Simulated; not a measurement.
All numbers below come from DFT PBE, scalar-relativistic, plane waves, PAW. All cells share a 420 eV cutoff and Γ-centred k meshes spaced at most about 0.3 Å⁻¹ (about 0.25 or finer for metals, 2π included). No spin polarisation.

These are static total energies at zero pressure.

Problem. Order these relaxed structures of WSe3 by energy, lowest first, with the energy over the lowest of them.
A.

```
W Se
1.0
     3.32388    0.00000    0.00000
     0.00000    7.85740    0.00000
     0.00000    0.00000    7.87485
W Se
2 6
Direct
  0.50000 0.50000 0.52918
  0.00000 0.00000 0.47082
  0.00000 0.50000 0.77573
  0.50000 0.00000 0.22427
  0.00000 0.68273 0.34182
  0.50000 0.81727 0.65818
  0.00000 0.31727 0.34182
  0.50000 0.18274 0.65818
```

B.

```
W Se
1.0
     3.02565    0.00000    0.00000
     0.00000    3.02565    0.00000
     0.00000    0.00000   10.62434
W Se
1 3
Direct
  0.50000 0.50000 0.50000
  0.00000 0.00000 0.35154
  0.00000 0.00000 0.64846
  0.00000 0.00000 0.00000
```

C.

```
W Se
1.0
     6.70268    0.00000    0.00000
     0.00000    6.70268    0.00000
     0.00000    0.00000    6.76322
W Se
2 6
Direct
  0.50000 0.00000 0.90646
  0.00000 0.50000 0.09354
  0.25000 0.75000 0.00000
  0.75000 0.75000 0.00000
  0.75000 0.25000 0.00000
  0.25000 0.25000 0.00000
  0.50000 0.00000 0.57160
  0.00000 0.50000 0.42840
```

Solution. A (0 meV/atom), B (294 meV/atom), C (389 meV/atom). Forms: A Pmmn; B P4/mmm; C P4/nmm. Counting Se atoms around W (those within 1.25 times the shortest such distance or 1.15 times the sum of covalent radii): A has W 8; B has W 8; C has W 5. All come from invented guesses.

No dispersion correction is applied, so the spacing and binding between layers, chains or molecules are poorly described (Pmmn, P4/mmm, P4/nmm), and this can change margins and order among such cells. Spin–orbit coupling, which can matter for W, is left out. Cells relaxed within their symmetry can be saddle points. Some structure types and database cells were kept out of the candidates from the start, so a known form may be missing.
